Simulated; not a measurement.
## Two states of Sr₂NiO₄

```
Sr Ni O
1.0
     3.53409    0.00752    0.05529
     1.74986   -8.02646    0.04623
    -0.06045    0.00890   -4.08940
Sr Ni O
2 1 4
Direct
  0.35341 0.34753 0.74352
  0.65498 0.67763 0.27479
  0.04390 0.84755 0.73765
  0.97616 0.11993 0.72583
  0.03350 0.88422 0.25790
  0.17349 0.63522 0.76540
  0.84883 0.34985 0.25407
```

Method: PBE, with U_eff = 5.84 eV on Ni d, U_eff = 3.03 eV on O p (all-electron-ortho-atomic projectors); PAW, plane waves to 420 eV, 5×3×5 (shifted by 0, 0.5, 0.5 steps) mesh, gaussian occupations (width 0.0309 eV), atoms fixed. The cell carries a charge of +1 e on a uniform background.

State A: Ni3 up, O4 down, O7 up (collinear spin). State B: Ni3 up, O4 down, O5 down, O7 up (collinear spin).

Problem. Which state is lower, and how do they differ?

Solution. State B is lower by 24.9 meV an atom at zero smearing.

```json
{"state": "A", "free energy (meV/atom)": "24.9", "largest moment in a small sphere (μB)": "1.43", "net moment (μB/cell)": "1.80", "gap on mesh (eV)": "metal", "pressure (GPa)": "n/a", "largest force (eV/Å)": "6.35"}
{"state": "B", "free energy (meV/atom)": "0.0", "largest moment in a small sphere (μB)": "1.48", "net moment (μB/cell)": "1.00", "gap on mesh (eV)": "0.74", "pressure (GPa)": "n/a", "largest force (eV/Å)": "6.27"}
```

Origin: a cell with a point defect, so it need not be a known compound. Caveats: an odd or shifted mesh can miss the band edges, so this level's true gap may be smaller; atoms or cell far from equilibrium; charged cell with a uniform background; gaps of Fe, Co and Ni magnets come out low on these datasets; another magnetic order, which this cell may not hold, can open a gap; the k mesh is coarse if the cell is a metal.

Two timed runs behind this (inputs of 7 atoms) took 2.2 min of wall time each, on one thread (processor not recorded). The program was a development build.
